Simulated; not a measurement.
## Structure optimisation: tungsten, dhcp

These are results of an electronic-structure code, DFT, LDA (PW92), plane waves (420 eV) with PAW, scalar-relativistic, not measurements. The PAW files were generated under PBE, with cores re-solved for the functional.

k-point mesh 13×13×4, Fermi-Dirac smearing 0.1 eV, no spin polarisation. Cell and atoms relax.

Starting structure:

```yaml
crystal:
  lattice:
    - [2.81941, 0.00000, 0.00000]
    - [-1.40970, 2.44168, 0.00000]
    - [0.00000, 0.00000, 9.20818]
  atoms:
    - { symbol: W, position: [0.00000, 0.00000, 0.00000] }
    - { symbol: W, position: [0.00000, 0.00000, 0.50000] }
    - { symbol: W, position: [0.33333, 0.66667, 0.25000] }
    - { symbol: W, position: [0.66667, 0.33333, 0.75000] }
```

Task: What cell does the relaxation end in?

Result: P6_3/mmc with a = 2.745 Å, c = 9.637 Å (c/a = 3.510); 15.73 Å³ per atom against 15.85 at the start (-0.8 %).

Task: How much energy does the relaxation gain?

Result: 35.7 meV per atom.

Cost: the run behind this (4 atoms in its input) needed 10 s of wall time on 2 threads of Intel Xeon 6975P-C (Granite Rapids). The host was shared, so the time is rough. The program was a development build.
